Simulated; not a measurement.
# Rb2Te (antifluorite type): the dielectric function from several functionals, part 2 of 2

Aim: the dielectric function of Rb2Te (antifluorite type) in the independent-particle picture, and how it depends on the functional and on the gap. The runs, in order: HSE06 for the gap; optics with PBE on 4×4×4; optics with r2SCAN on 4×4×4; optics with PBE and scissors to the HSE06 gap on 4×4×4; optics with PBE with spin-orbit coupling on 4×4×4.

Plane waves, PAW; no local fields, no excitons; no spin-orbit coupling unless a run is so named. Earlier steps stand in the parts before.

**5. Optics, PBE + 0.74 eV scissors**

The scissors of 0.740 eV comes from the difference of HSE06 and PBE direct gaps in separate runs.

input.yaml reads:

```yaml
crystal:
  lattice:
    - [0.0, 4.2761695794, 4.2761695794]
    - [4.2761695794, 0.0, 4.2761695794]
    - [4.2761695794, 4.2761695794, 0.0]
  atoms:
    - { symbol: Te, position: [0.0, 0.0, 0.0] }
    - { symbol: Rb, position: [0.25, 0.25, 0.25] }
    - { symbol: Rb, position: [0.75, 0.75, 0.75] }
kpoints:
  mp_grid: { grid: [4, 4, 4] }
hamiltonian:
  xc: pbe
scf:
  occupations: { method: fixed }
output:
  optics:
    e_range: [0, 14]
    de: 0.05
    sigma: 0.1
    bands: { spectra_wanted_up_to: 14 }
    scissors: 0.74
```

On the command line:

```bash
dft run input.yaml --threads 4 --pin off --max-ram 3686MiB --backend cpu --events-out ev --progress --plain --runs-dir out
```

Standard output:

```text
Warning: RAYON_NUM_THREADS=4 ignored (pool sized by the plan → 4); use --threads N
Engine: dft, aarch64-unknown-linux-gnu
Pseudopotentials: kind: paw
Pseudopotential: Te, paw, valence charge 16, recommended cutoff 420 eV (normal), Te.paw
Pseudopotential: Rb, paw, valence charge 9, recommended cutoff 420 eV (normal), Rb.paw
Functional definition: PBE
  parameter kappa = 0.804
  parameter beta = 0.06672455060314922
  exchange = pbe_x(kappa = kappa, mu = beta*pi^2/3)
  correlation = pbe_c(beta = beta)
Crystal: 3 atoms, lattice volume = 156.385 Å³
Basis set: ecut = 420 eV, 3119 PW (Γ)
Bands: 21, of which v1, the nominal top of the filled ones, is band 17 counted from 1 (16 counted from 0)
Symmetry: 48 space group operations
Space group: Fm-3m (ITA 225), of the structure as read, at distance tolerance 5.4e-5 Å
k-points: 8 of 64
Non-local potential: Te, projectors of the file, l = 0: 2, l = 1: 2, l = 2: 2, l = 3: 2
Non-local potential: Rb, projectors of the file, l = 0: 3, l = 1: 2, l = 2: 2
PAW form: soft (Blöchl's): semilocal exchange-correlation on the pseudo side does not see the compensation charge
PAW one-centre angular grid: Te, 590 points (default); XC on 64 Gauss nodes
PAW one-centre angular grid: Rb, 110 points (default); XC on 64 Gauss nodes
Initial density: superposition of atomic densities (neutral atoms: chi_scale 0, normalization atom), corrected by the library's trained network
Initial wavefunctions: pseudopotential atomic-orbital guess
Functional: x = pbe(κ = 0.804, μ = 0.2195149727645171), c = pbe(β = 0.06672455060314922)
SCF iter   1: F=—  HF=-13517.685795 eV  |F-HF|=—  |Δ(HF+E_count)|=         —  Δρ=2.33e-4  dr2=9.56e-5  ethr=1.77e-3  ⟨swp⟩=5.9  Hψ=703  notcnv=0  defer=13
preconditioner: auto → Resta (q_TF=auto, 2.116 Å⁻¹)  ε∞=2.3  [insulator: Δε(μ)=1.911 eV  Ē_g=11.628 eV  n_scr=26 (ndim 8)  ℏωp=13.3 eV  f_vac=0.188  ε∞_Penn≈2.3]
SCF iter   2: F=—  HF=-13517.686443 eV  |F-HF|=—  |Δ(HF+E_count)|=   6.48e-4  Δρ=1.39e-4  dr2=2.55e-5  ethr=2.81e-7  ⟨swp⟩=3.6  Hψ=512  notcnv=0  defer=13
SCF iter   3: F=—  HF=-13517.686627 eV  |F-HF|=—  |Δ(HF+E_count)|=   1.84e-4  Δρ=4.14e-5  dr2=5.20e-6  ethr=7.49e-8  ⟨swp⟩=2.0  Hψ=267  notcnv=0  defer=13
SCF iter   4: F=—  HF=-13517.686658 eV  |F-HF|=—  |Δ(HF+E_count)|=   3.12e-5  Δρ=1.38e-5  dr2=1.67e-7  ethr=1.53e-8  ⟨swp⟩=2.0  Hψ=262  notcnv=0  defer=13
SCF iter   5: F=—  HF=-13517.686716 eV  |F-HF|=—  |Δ(HF+E_count)|=   5.81e-5  Δρ=6.13e-6  dr2=2.81e-8  ethr=4.92e-10  ⟨swp⟩=2.1  Hψ=243  notcnv=0  defer=4
SCF iter   6: F=—  HF=-13517.686717 eV  |F-HF|=—  |Δ(HF+E_count)|=   1.86e-7  Δρ=5.17e-7  dr2=4.50e-10  ethr=8.26e-11  ⟨swp⟩=2.0  Hψ=248  notcnv=0  defer=4
SCF iter   7: F=—  HF=-13517.686717 eV  |F-HF|=—  |Δ(HF+E_count)|=   4.58e-9  Δρ=1.81e-7  dr2=4.29e-11  ethr=1.32e-12  ⟨swp⟩=2.6  Hψ=301  notcnv=0  defer=4
SCF iter   8: F=-13517.686717 eV  HF=-13517.686717 eV  |F-HF|=2.55e-11  |Δ(HF+E_count)|=  4.37e-10  Δρ=2.60e-8  dr2=2.28e-12  ethr=1.00e-12  ⟨swp⟩=7.8  Hψ=749  notcnv=0
SCF 1 converged in 8 iterations: F = -13517.686717 eV  dr2 = 2.28e-12
NSCF: frozen V_eff on 8 k-points
Optics k sum: 0 of 8 k-points
[...]
NSCF: frozen V_eff on 1 k-points
output.optics: what the bands over the 57 summed would add to eps1, eps2 and the energy-loss function is held between a lower and an upper bound (6 Lanczos steps). eps1, eps2 and their loss function (loss_summed_bands) are given on every row as the summed bands alone make them. Along an axis, on a row where the two bounds hold the loss function to about 1 % of the greater of itself and 0.5 % of |1/eps|, its cell (loss_completed) is given, with the completed eps1 and eps2 that it is formed of (a cell that is left empty reads nan in the table and null in the record). The two bounds hold it so along every axis on all 281 rows up to 14.000 eV. The run works to bound the rows up to 14.000 eV and no higher ones: a peak of the loss function over that energy may be left empty with no warning. To have the run work for it, set output.optics.bands.spectra_wanted_up_to to a higher energy. perfect_screening_sum, loss_f_sum_n_eff and, beside carriers, perfect_screening_limit are those of loss_summed_bands: over the bounded function the two sums would run over rows that are not all bounded, and lack what the bands left out lay past the top of the energy grid. Bounded is said of the bands left out alone, which are those that the basis at basis.ecutwfc holds: it says nothing of that cutoff, of the k-point mesh, of what the sum inside its cells errs by (eps2_relative_error), of the factors of all_electron_strengths, nor of how far the SCF is converged. The bands left out are taken at the k-points, and what their mean over the points' cells stands off that by is in neither bound: the run's estimate of it, which the test of a row counts in, is 0.03 % of |eps| at the most among the values given; where the mean stood off by over 0.5 % the points' spread read 0.1 to 3 times that
SCF converged after 8 iterations
Free energy (F): -13517.686717 eV
Harris-Foulkes:  -13517.686717 eV  (|F-HF|=2.55e-11)
Internal energy: -13517.686717 eV  (E = F + TS)
E sigma→0 (E₀):  -13517.686717 eV
Fermi energy:    2.816613 eV
--- Per-component energies (eV) ---
  E_band       = -497.840486
  E_kinetic    = 566.268634
  E_local      = -3102.249571  (includes V_loc(G=0)·N_el)
  E_nonlocal   = 36.617234
  E_hartree    = 1417.862846
  E_xc         = -386.257771
  E_vxc        = -379.017534  (∫ρ·V_xc dr)
  E_paw        = -9899.054196  (= ΣΔE_a)
  E_vpaw       = -455.184697  (= ΣTr[D̂ρ^β])
  E_aug_tail   = -0.000200  (compensation charges beyond the density's cutoff)
  E_ewald      = -2150.873692
  E_smearing   = -0.000000  (= −TS)
  E_closure    = 0.000000  (closes the sum)
  Σ components = -13517.686717   (vs F -13517.686717, Δ=0.00e0)
--- Band table (eV; the first three rows and the last of 8) ---
  k-point 0: bands = ["-31.4359", "-31.4359", "-31.4359", "-31.4324", "-31.4324", "-23.6478", "-23.6112", "-7.8366", "-7.8366", "-7.8366", "-7.6614", "-7.6614", "-7.6614", "-5.7150", "2.6158", "2.6158", "2.6158", "4.7314", "7.2042", "7.2042", "9.1951"]
  k-point 1: bands = ["-31.4359", "-31.4359", "-31.4359", "-31.4324", "-31.4324", "-23.6422", "-23.6164", "-7.8333", "-7.8141", "-7.8141", "-7.7315", "-7.6899", "-7.6899", "-5.6174", "2.3529", "2.6766", "2.6766", "5.6646", "7.3069", "7.3069", "8.1489"]
  k-point 2: bands = ["-31.4359", "-31.4359", "-31.4359", "-31.4324", "-31.4324", "-23.6292", "-23.6291", "-7.8568", "-7.7673", "-7.7601", "-7.7601", "-7.7497", "-7.7497", "-5.5290", "2.2355", "2.7387", "2.7387", "6.6014", "6.9586", "7.5139", "7.5139"]
  k-point 7: bands = ["-31.4359", "-31.4359", "-31.4359", "-31.4324", "-31.4324", "-23.6290", "-23.6290", "-7.9992", "-7.9009", "-7.7606", "-7.7606", "-7.6224", "-7.6205", "-5.4860", "2.4215", "2.4215", "2.8077", "6.0083", "7.3822", "7.3822", "8.2313"]
```

It took 6.9 s on 4 threads of Arm Neoverse V1, shared host; peak memory 0.82 GiB.

optics.tsv begins:

```
# eps_inf(xx yy zz) = 3.614057 3.614057 3.614057
# eps_inf_bands = all
# eps_inf_summed_bands(xx yy zz) = 3.582638 3.582638 3.582638
# eps_inf_completed(xx yy zz) = 3.614057 3.614057 3.614057
# eps2_relative_error = 0.0033
# eps_inf_relative_error = 0.0040
# f_sum_n_eff(xx yy zz) = 23.370832 23.370832 23.370832 of n_electrons = 34.000000
# n_bands = 57
# n_bands_set_by = photon_energy
# valid_up_to_ev = 20.131172
# least_direct_gap_ev = 2.115554e0 at k(fractional) = 0.000000 0.000000 0.000000, k_point = 0, channel = 0, bands = 16 17 (counted from 0)
```

The dielectric function from optics.tsv (isotropic), one row in 6 (narrow peaks fall between the rows):

```tsv
E (eV)	ε₂ xx	ε₁ xx
2.60	0.00	4.61
2.90	0.40	5.38
3.20	1.11	5.33
3.50	1.40	5.41
3.80	1.95	5.98
4.10	3.47	6.08
4.40	4.56	5.44
4.70	2.93	3.63
5.00	8.21	5.32
5.30	4.16	2.01
5.60	5.56	0.03
5.90	3.95	-0.63
6.20	2.11	-0.90
6.50	1.62	1.14
6.80	1.91	1.36
7.10	2.59	1.12
7.40	3.21	1.92
7.70	3.34	-0.59
8.00	3.03	-1.05
8.30	0.65	-1.49
8.60	0.70	-0.03
8.90	0.71	0.12
9.20	0.73	0.35
9.50	0.69	0.30
9.80	0.58	0.66
10.10	0.64	0.73
10.40	0.72	0.84
10.70	0.76	0.79
11.00	0.87	0.69
11.30	0.82	0.77
11.60	0.83	0.52
11.90	0.58	0.53
12.20	0.43	0.62
12.50	0.35	0.69
12.80	0.23	0.82
13.10	0.21	0.93
13.40	0.20	1.06
13.70	0.19	1.23
14.00	0.21	1.31
```

Tallest peaks of ε₂: 5.6 at 4.50 eV, 8.9 at 5.05 eV, 6.3 at 5.50 eV.

**6. Optics, PBE with spin-orbit coupling**

input.yaml, as its differences from that of step 5:

```diff
@@ -15,8 +15,11 @@
   occupations: { method: fixed }
+  n_extra_bands: 28
+magnetization:
+  noncollinear: true
+  spin_orbit: true
 output:
-  optics:
-    e_range: [0, 14]
-    de: 0.05
-    sigma: 0.1
-    bands: { spectra_wanted_up_to: 14 }
-    scissors: 0.74
+  optics: { e_range: [0, 14], de: 0.05, sigma: 0.1, bands: scf }
+  write_density: true
+  write_potential: true
+  elf: true
+  volumetric_format: npy
```

On the command line:

```bash
dft run input.yaml --threads 4 --pin off --max-ram 3686MiB --backend cpu --events-out ev --progress --plain --runs-dir out
```

Standard output:

```text
Warning: RAYON_NUM_THREADS=4 ignored (pool sized by the plan → 4); use --threads N
scf.n_extra_bands = 28 over 34 filled bands (N_el = 34.0): the run solves 62 bands
[... 1 set-up line as earlier in the session ...]
Pseudopotentials: kind: paw_fr
Pseudopotential: Te, paw_fr, valence charge 16, recommended cutoff 420 eV (normal), Te.paw#standard-fr
Pseudopotential: Rb, paw_fr, valence charge 9, recommended cutoff 420 eV (normal), Rb.paw#standard-fr
[... 5 set-up lines as earlier in the session ...]
non-collinear run that drives no moment, with spin-orbit: no starting moment large enough to seed its density (crystal.atoms[].spin), no starting occupations that ask for one, no magnetisation constraint and no magnetic field, so the semilocal B_xc is pinned to zero
Crystal: 3 atoms, lattice volume = 156.385 Å³
Basis set: ecut = 420 eV, 3119 PW (Γ)
Bands: 62, of which v1, the nominal top of the filled ones, is band 34 counted from 1 (33 counted from 0)
Symmetry: 48 space group operations + 48 with time reversal
Magnetic group: BNS 225.117 (UNI 1619), of the structure as read, at distance tolerance 5.4e-5 Å
k-points: 8 of 64
Projection manifold: j_resolved (fully-relativistic pseudo-atomic orbitals)
Non-local potential: Te, projectors of the file, l = 0: 2, l = 1: 4, l = 2: 4, l = 3: 4
Non-local potential: Rb, projectors of the file, l = 0: 3, l = 1: 4, l = 2: 4
[... 3 set-up lines as earlier in the session ...]
Initial density: superposition of atomic densities (chi_scale 0.1, normalization cell, long waves kept (reshape's long-wave potential 0.00 eV rms))
[... 2 set-up lines as earlier in the session ...]
SCF iter   1: F=—  HF=-13522.018257 eV  |F-HF|=—  |Δ(HF+E_count)|=         —  Δρ=2.53e-2  dr2=1.71e0  dr2_m=0.00e0 (ungated)  ethr=3.10e-3  |M|=0.00e0 ∫|m|=0.00e0 μB  |m|>n=0.0e0 m-floor=0.0e0 τ_xc=0.0e0  β_m=0.30  ⟨swp⟩=5.9  Hψ=963  notcnv=0  defer=182
preconditioner: auto → Resta (q_TF=auto, 2.116 Å⁻¹)  ε∞=1.8  [insulator: Δε(μ)=1.149 eV  Ē_g=14.623 eV  n_scr=26 (ndim 8)  ℏωp=13.3 eV  f_vac=0.027  ε∞_Penn≈1.8]
spin=Noncollinear: Resta preconditioning applied to the charge; magnetization (m_x, m_y, m_z) channels mix plain (no charge-response kernel on spin).
SCF iter   2: F=—  HF=-13521.554259 eV  |F-HF|=—  |Δ(HF+E_count)|=   4.64e-1  Δρ=1.45e-2  dr2=5.17e-1  dr2_m=0.00e0 (ungated)  ethr=3.10e-3  |M|=0.00e0 ∫|m|=0.00e0 μB  |m|>n=0.0e0 m-floor=0.0e0 τ_xc=0.0e0  β_m=0.46  ⟨swp⟩=3.2  Hψ=446  notcnv=0  defer=188
SCF iter   3: F=—  HF=-13521.409326 eV  |F-HF|=—  |Δ(HF+E_count)|=   1.45e-1  Δρ=4.30e-3  dr2=5.95e-2  dr2_m=0.00e0 (ungated)  ethr=1.52e-3  |M|=0.00e0 ∫|m|=0.00e0 μB  |m|>n=0.0e0 m-floor=0.0e0 τ_xc=0.0e0  β_m=0.70  ⟨swp⟩=3.9  Hψ=326  notcnv=0  defer=188
SCF iter   4: F=—  HF=-13521.419240 eV  |F-HF|=—  |Δ(HF+E_count)|=   9.91e-3  Δρ=6.94e-4  dr2=2.55e-3  dr2_m=0.00e0 (ungated)  ethr=1.75e-4  |M|=0.00e0 ∫|m|=0.00e0 μB  |m|>n=0.0e0 m-floor=0.0e0 τ_xc=0.0e0  β_m=0.81  ⟨swp⟩=3.2  Hψ=239  notcnv=0  defer=190
SCF iter   5: F=—  HF=-13521.422311 eV  |F-HF|=—  |Δ(HF+E_count)|=   3.07e-3  Δρ=2.14e-4  dr2=1.11e-4  dr2_m=0.00e0 (ungated)  ethr=7.51e-6  |M|=0.00e0 ∫|m|=0.00e0 μB  |m|>n=0.0e0 m-floor=0.0e0 τ_xc=0.0e0  β_m=0.90  ⟨swp⟩=4.2  Hψ=242  notcnv=0  defer=192
SCF iter   6: F=—  HF=-13521.422756 eV  |F-HF|=—  |Δ(HF+E_count)|=   4.45e-4  Δρ=4.19e-5  dr2=4.62e-6  dr2_m=0.00e0 (ungated)  ethr=3.26e-7  |M|=0.00e0 ∫|m|=0.00e0 μB  |m|>n=0.0e0 m-floor=0.0e0 τ_xc=0.0e0  β_m=0.90  ⟨swp⟩=4.0  Hψ=283  notcnv=0  defer=192
SCF iter   7: F=—  HF=-13521.422790 eV  |F-HF|=—  |Δ(HF+E_count)|=   3.44e-5  Δρ=1.16e-5  dr2=3.32e-7  dr2_m=0.00e0 (ungated)  ethr=1.36e-8  |M|=0.00e0 ∫|m|=0.00e0 μB  |m|>n=0.0e0 m-floor=0.0e0 τ_xc=0.0e0  β_m=0.95  ⟨swp⟩=2.9  Hψ=326  notcnv=0  defer=192
SCF iter   8: F=—  HF=-13521.422846 eV  |F-HF|=—  |Δ(HF+E_count)|=   5.55e-5  Δρ=1.97e-6  dr2=7.63e-9  dr2_m=0.00e0 (ungated)  ethr=9.76e-10  |M|=0.00e0 ∫|m|=0.00e0 μB  |m|>n=0.0e0 m-floor=0.0e0 τ_xc=0.0e0  β_m=0.97  ⟨swp⟩=2.8  Hψ=348  notcnv=0  defer=188
SCF iter   9: F=—  HF=-13521.422846 eV  |F-HF|=—  |Δ(HF+E_count)|=   6.71e-8  Δρ=2.59e-7  dr2=1.52e-10  dr2_m=0.00e0 (ungated)  ethr=2.24e-11  |M|=0.00e0 ∫|m|=0.00e0 μB  |m|>n=0.0e0 m-floor=0.0e0 τ_xc=0.0e0  β_m=0.99  ⟨swp⟩=3.8  Hψ=368  notcnv=0  defer=188
SCF iter  10: F=-13521.422846 eV  HF=-13521.422846 eV  |F-HF|=3.46e-11  |Δ(HF+E_count)|=   2.24e-9  Δρ=6.09e-8  dr2=6.12e-12  dr2_m=0.00e0 (ungated)  ethr=1.00e-12  |M|=0.00e0 ∫|m|=0.00e0 μB  |m|>n=0.0e0 m-floor=0.0e0 τ_xc=0.0e0  ⟨swp⟩=18.5  Hψ=1977  notcnv=0
SCF 1 converged in 10 iterations: F = -13521.422846 eV  dr2 = 6.12e-12
Optics k sum: 0 of 8 k-points
[...]
SCF converged after 10 iterations
Magnetization: |M| = 0.0000 μB,  M = (+0.0000, +0.0000, +0.0000) μB
Absolute magnetization: 0.0000 μB (∫|m|)
  site 0: m = (+0.0000, +0.0000, +0.0000) μB, |m| = 0.0000 μB  (R = 1.53 Å)
  site 1: m = (+0.0000, +0.0000, +0.0000) μB, |m| = 0.0000 μB  (R = 1.53 Å)
  site 2: m = (+0.0000, +0.0000, +0.0000) μB, |m| = 0.0000 μB  (R = 1.53 Å)
Free energy (F): -13521.422846 eV
Harris-Foulkes:  -13521.422846 eV  (|F-HF|=3.46e-11)
Internal energy: -13521.422846 eV  (E = F + TS)
E sigma→0 (E₀):  -13521.422846 eV
Fermi energy:    2.999036 eV
--- Per-component energies (eV) ---
  E_band       = -497.573756
  E_kinetic    = 566.506675
  E_local      = -3102.933166  (includes V_loc(G=0)·N_el)
  E_nonlocal   = 37.215366
  E_hartree    = 1418.117886
  E_xc         = -386.356006
  E_vxc        = -379.083612  (∫ρ·V_xc dr)
  E_paw        = -9903.099709  (= ΣΔE_a)
  E_vpaw       = -455.514746  (= ΣTr[D̂ρ^β])
  E_aug_tail   = -0.000200  (compensation charges beyond the density's cutoff)
  E_ewald      = -2150.873692
  E_smearing   = -0.000000  (= −TS)
  E_closure    = 0.000000  (closes the sum)
  Σ components = -13521.422846   (vs F -13521.422846, Δ=0.00e0)
--- Band table (eV; the first three rows and the last of 8) ---
  k-point 0: bands = ["-32.2677", "-32.2677", "-32.2677", "-32.2677", "-30.8042", "-30.8042", "-30.8020", "-30.8020", "-30.8020", "-30.8020", "-23.6420", "-23.6420", "-23.6054", "-23.6054", "-8.4201", "-8.4201", "-8.2629", "-8.2629", "-7.5629", "-7.5629", "-7.5629", "-7.5629", "-7.3783", "-7.3783", "-7.3783", "-7.3783", "-5.6991", "-5.6991", "2.1856", "2.1856", "2.8068", "2.8068", "2.8068", "2.8068", "4.7280", "4.7280", "7.2024", "7.2024", "7.2024", "7.2024", "9.0477", "9.0477", "9.2611", "9.2611", "9.2611", "9.2611", "9.3555", "9.3555", "9.5365", "9.5365", "9.5365", "9.5365", "11.5477", "11.5477", "11.5477", "11.5477", "11.5620", "11.5620", "12.1167", "12.1167", "12.8572", "12.8572"]
  k-point 1: bands = ["-32.2677", "-32.2677", "-32.2677", "-32.2677", "-30.8042", "-30.8042", "-30.8020", "-30.8020", "-30.8020", "-30.8020", "-23.6365", "-23.6365", "-23.6106", "-23.6106", "-8.4035", "-8.4035", "-8.2986", "-8.2986", "-7.5529", "-7.5529", "-7.5392", "-7.5392", "-7.4440", "-7.4440", "-7.4084", "-7.4084", "-5.5990", "-5.5990", "2.1216", "2.1216", "2.6581", "2.6581", "2.8747", "2.8747", "5.6624", "5.6624", "7.2979", "7.2979", "7.3111", "7.3111", "8.1408", "8.1408", "8.6546", "8.6546", "9.1147", "9.1147", "9.1808", "9.1808", "9.4315", "9.4315", "9.5438", "9.5438", "11.1653", "11.1653", "11.2083", "11.2083", "11.6984", "11.6984", "12.6734", "12.6734", "13.2155", "13.2155"]
  k-point 2: bands = ["-32.2677", "-32.2677", "-32.2676", "-32.2676", "-30.8042", "-30.8042", "-30.8020", "-30.8020", "-30.8020", "-30.8020", "-23.6234", "-23.6234", "-23.6233", "-23.6233", "-8.3687", "-8.3687", "-8.3522", "-8.3522", "-7.5554", "-7.5554", "-7.4889", "-7.4889", "-7.4825", "-7.4825", "-7.4715", "-7.4715", "-5.5091", "-5.5091", "2.0724", "2.0724", "2.6447", "2.6447", "2.9444", "2.9444", "6.5989", "6.5989", "6.9510", "6.9510", "7.4964", "7.4964", "7.5256", "7.5256", "9.0010", "9.0010", "9.0206", "9.0206", "9.1443", "9.1443", "9.2005", "9.2005", "9.6273", "9.6273", "10.0078", "10.0078", "11.3917", "11.3917", "11.5078", "11.5078", "12.8411", "12.8411", "12.8694", "12.8694"]
  k-point 7: bands = ["-32.2677", "-32.2677", "-32.2677", "-32.2677", "-30.8042", "-30.8042", "-30.8020", "-30.8020", "-30.8020", "-30.8020", "-23.6232", "-23.6232", "-23.6232", "-23.6232", "-8.3988", "-8.3988", "-8.3649", "-8.3649", "-7.6264", "-7.6264", "-7.5628", "-7.5628", "-7.3948", "-7.3948", "-7.3925", "-7.3925", "-5.4655", "-5.4655", "2.1130", "2.1130", "2.5902", "2.5902", "2.8962", "2.8962", "6.0012", "6.0012", "7.3371", "7.3371", "7.4203", "7.4203", "8.2268", "8.2268", "8.7893", "8.7893", "8.8243", "8.8243", "9.3126", "9.3126", "9.7960", "9.7960", "10.6502", "10.6502", "10.7596", "10.7596", "10.7712", "10.7712", "12.1168", "12.1168", "12.1824", "12.1824", "12.1847", "12.1847"]
```

Run time: 50 s. Hardware: 4 threads of Arm Neoverse V1, shared host; peak memory 0.96 GiB.

From the head of optics.tsv:

```
# eps_inf(xx yy zz) = 3.831440 3.831440 3.831440
# eps_inf_bands = summed_by_request
# eps_inf_summed_bands(xx yy zz) = 3.831440 3.831440 3.831440
# eps2_relative_error = 0.0050
# eps_inf_relative_error = 0.0037
# f_sum_n_eff(xx yy zz) = 16.318344 16.318344 16.318344 of n_electrons = 34.000000
# n_bands = 62
# valid_up_to_ev = 8.768365
# least_direct_gap_ev = 1.921140e0 at k(fractional) = 0.000000 0.000000 0.000000, k_point = 0, channel = 0, bands = 33 34 (counted from 0)
```

The dielectric function from optics.tsv (isotropic), one row in 9 (narrow peaks fall between the rows), cut at 8.8 eV, above which the bands summed leave lines out:

```
E (eV)  ε₂ xx  ε₁ xx
  1.70   0.00   4.54
  2.15   0.72   5.13
  2.60   1.20   5.38
  3.05   2.34   6.06
  3.50   4.23   3.97
  3.95   4.76   6.45
  4.40   5.27   0.72
  4.85   5.39   1.43
  5.30   2.26  -0.55
  5.75   2.44   0.29
  6.20   1.89   1.01
  6.65   3.22   0.60
  7.10   2.00  -0.80
  7.55   2.32  -1.09
  8.00   0.70  -0.39
  8.45   0.78   0.04
```

Tallest peaks of ε₂ in the range shown: 4.4 at 3.45 eV, 8.0 at 4.20 eV, 5.6 at 4.90 eV.

**7. Comparison**

```csv
level,mesh,least direct gap on the mesh (eV),ε∞,tallest peak of ε₂,time
PBE,4×4×4,2.12,4.00,8.9 at 4.30 eV,7.1 s
r2SCAN,4×4×4,2.49,3.61,7.7 at 4.80 eV,15 s
PBE + 0.74 eV scissors,4×4×4,2.86,3.61,8.9 at 5.05 eV,6.9 s
PBE with spin-orbit coupling,4×4×4,1.92,3.83,8.0 at 4.20 eV (complete to 8.8 eV),50 s
```

**8. Results**

This closing draws on all 2 parts.

| quantity | value |
| --- | --- |
| ε∞, PBE | 4.00 |
| ε∞, r2SCAN | 3.61 |
| ε∞, PBE + 0.74 eV scissors | 3.61 |
| ε∞, PBE with spin-orbit coupling | 3.83 |
| tallest peak of ε₂, PBE | 8.9 at 4.30 eV |
| tallest peak of ε₂, r2SCAN | 7.7 at 4.80 eV |
| tallest peak of ε₂, PBE + 0.74 eV scissors | 8.9 at 5.05 eV |
| tallest peak of ε₂, PBE with spin-orbit coupling | 8.0 at 4.20 eV (complete to 8.8 eV) |
| HSE06 direct gap | 2.86 eV |

What this shows: Spin-orbit coupling moves the direct gap by -0.19 eV; ε∞ doesn't compare between these two runs, as the bands summed differ. Local fields and excitons are left out: both change ε∞, and without excitons the onset lacks its lines.
